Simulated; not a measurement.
# LiPt2, before and after

A trial structure of LiPt2 was built thus: close-packed layers stacked ABC (P-3m1, No. 164) (elements of the layers in order: Pt Li Pt). Its size is a rough estimate.

start.cif

```cif
data_structure
_symmetry_space_group_name_H-M 'P 1'
_symmetry_Int_Tables_number 1
_cell_length_a 2.9256
_cell_length_b 2.9256
_cell_length_c 6.8966
_cell_angle_alpha 90.000
_cell_angle_beta 90.000
_cell_angle_gamma 120.000
_cell_volume 51.12
loop_
_atom_site_label
_atom_site_type_symbol
_atom_site_fract_x
_atom_site_fract_y
_atom_site_fract_z
_atom_site_occupancy
Li1 Li 0.00000 0.00000 0.00000 1
Pt1 Pt 0.66667 0.33333 0.66057 1
Pt2 Pt 0.33333 0.66667 0.33943 1
```

These are results of DFT PBE, scalar-relativistic, plane waves, PAW, not measurements. Cutoff 420 eV, Gaussian smearing, Γ-centred meshes. Cell and atoms relax first on a coarse mesh and then on a finer one. In between, the cell is made exact in the group found at 0.06 Å. In metals the finer mesh still leaves noise of several meV/atom or more. The steps can't lower the symmetry of their start. No spin polarisation.

end.cif

```cif
data_structure
_symmetry_space_group_name_H-M 'P 1'
_symmetry_Int_Tables_number 1
_cell_length_a 2.7148
_cell_length_b 2.7148
_cell_length_c 6.8946
_cell_angle_alpha 90.000
_cell_angle_beta 90.000
_cell_angle_gamma 120.000
_cell_volume 44.01
loop_
_atom_site_label
_atom_site_type_symbol
_atom_site_fract_x
_atom_site_fract_y
_atom_site_fract_z
_atom_site_occupancy
Li1 Li 0.00000 0.00000 0.00000 1
Pt1 Pt 0.66667 0.33333 0.68749 1
Pt2 Pt 0.33333 0.66667 0.31251 1
```

The symmetry stays P-3m1 (No. 164). The volume per atom shrinks by 13.9 %, from 17.0 to 14.7 Å³. The shortest distance goes from 2.79 Å (Pt–Pt) to 2.66 Å (Li–Pt). The energy falls by about 0.20 eV/atom (the start's value is from the coarse mesh).

```yaml
Volume_per_atom: 14.67 Å³
Density: 14.98 g/cm³
Energy_over_the_elements: −0.37 eV/atom
Gap_on_the_18×18×8_mesh_of_the_3-atom_cell: 0 eV (a metal)
```

Energies over the elements count from the elements' standard structures at the same level, with no fitted energy shifts. A negative formation energy is needed for stability but isn't enough: competing phases decide.

The last run used Gaussian smearing of 0.10 eV. These runs have no spin–orbit coupling, which can matter for Pt. A structure relaxed within its symmetry needn't be a true minimum. In all, the 3 runs took 45 s on 1 thread of Intel(R) Xeon(R) 6975P-C (Granite Rapids), with other jobs on the host.
